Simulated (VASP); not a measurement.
Set up this calculation in VASP 6.6.1, as the native input.

```
Task                   : single point
Functional             : PBE
Potentials or basis    : VASP PAW PBE potentials, release 64 (Zn, O)
Cutoff                 : 520 eV
k mesh                 : 10 × 10 × 10
Occupations            : fermi-dirac, width 0.05 eV
Spin                   : no spin polarisation
Further INCAR settings : ALGO = Normal; EDIFF = 1e-07; NBANDS = 16
```

The structure of ZnO lies in POSCAR:

```
ZnO
1.0
    2.6882100000      0.0000000000      0.0000000000
    0.0000000000      2.6882100000      0.0000000000
    0.0000000000      0.0000000000      2.6882100000
Zn O
1 1
Direct
    0.0157020000      0.0082540000      0.0163300000
    0.5117300000      0.5079510000      0.5111660000
```

The cell was built by a generator and needn't be a form met in nature.

The cell isn't the ideal one: atoms moved at random, drawn with an rms of 0.05 Å.

One way to write it, as run:

INCAR

```
PREC = Accurate
ENCUT = 520
EDIFF = 1E-7
ISMEAR = -1
SIGMA = 0.05
LREAL = False
LASPH = True
NELM = 100
ALGO = Normal
ISIF = 2
LWAVE = False
LCHARG = False
GGA = PE
NBANDS = 16
```

KPOINTS

```
Automatic mesh
0
Gamma
  10 10 10
```

Potentials or basis: VASP PAW PBE potentials, release 64 (Zn, O).

Run with:

```console
$ cat potpaw_PBE.64/Zn/POTCAR potpaw_PBE.64/O/POTCAR > POTCAR
$ mpirun -np 1 vasp_std > vasp.out
```

Results of the run:

- Pressure: 0.6 GPa
- Largest force: 0.012 eV/Å
- Band gap on the k mesh: none (metal or under the smearing width)

Wall time 110 s on 1 thread of Intel(R) Xeon(R) Platinum 8488C (Sapphire Rapids) (shared host), peak memory 0.25 GiB.
